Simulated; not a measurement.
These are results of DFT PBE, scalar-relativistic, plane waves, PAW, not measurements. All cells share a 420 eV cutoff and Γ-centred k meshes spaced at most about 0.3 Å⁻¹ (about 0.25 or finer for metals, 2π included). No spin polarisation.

These are static total energies at zero pressure.

Task: Which of these relaxed structures of Hf6F is the lowest in energy?
1.

Space group P-3m1 (No. 164). a = 3.251 Å, b = 3.251 Å, c = 15.598 Å, α = 90.00°, β = 90.00°, γ = 120.00°
```json
{"atom": "Hf", "site": "2d", "symmetry": "3m.", "x": "0.6667", "y": "0.3333", "z": "0.8974"}
{"atom": "Hf", "site": "2d", "symmetry": "3m.", "x": "0.6667", "y": "0.3333", "z": "0.2565"}
{"atom": "Hf", "site": "2d", "symmetry": "3m.", "x": "0.3333", "y": "0.6667", "z": "0.4200"}
{"atom": "F", "site": "1a", "symmetry": "-3m.", "x": "0.0000", "y": "0.0000", "z": "0.0000"}
```

2.

Space group P-31c (No. 163). a = 5.621 Å, b = 5.621 Å, c = 10.357 Å, α = 90.00°, β = 90.00°, γ = 120.00°
```tsv
atom	site	symmetry	x	y	z
Hf	12i	1	0.6648	0.6781	0.6179
F	2c	3.2	0.6667	0.3333	0.7500
```

3.

Space group P-31m (No. 162). a = 5.620 Å, b = 5.620 Å, c = 5.180 Å, α = 90.00°, β = 90.00°, γ = 120.00°
```json
{"atom": "Hf", "site": "6k", "symmetry": "..m", "x": "0.3439", "y": "0.3439", "z": "0.7368"}
{"atom": "F", "site": "1a", "symmetry": "-3.m", "x": "0.0000", "y": "0.0000", "z": "0.0000"}
```

Result: 3. The next of these, cell 2, lies 13 meV/atom higher. Counting Hf atoms around F (those within 1.25 times the shortest such distance or 1.15 times the sum of covalent radii): cell 3 has F 6; cell 2 has F 6; cell 1 has F 6. All come from invented guesses.

For metals, differences of a few meV/atom aren't resolved. Spin–orbit coupling, which can matter for Hf, is left out. A magnetic state wasn't ruled out in cells without spin, among them P-31m, P-3m1. Cells relaxed within their symmetry can be saddle points. Some types were kept out of the candidates beforehand, so the set may lack a known form.
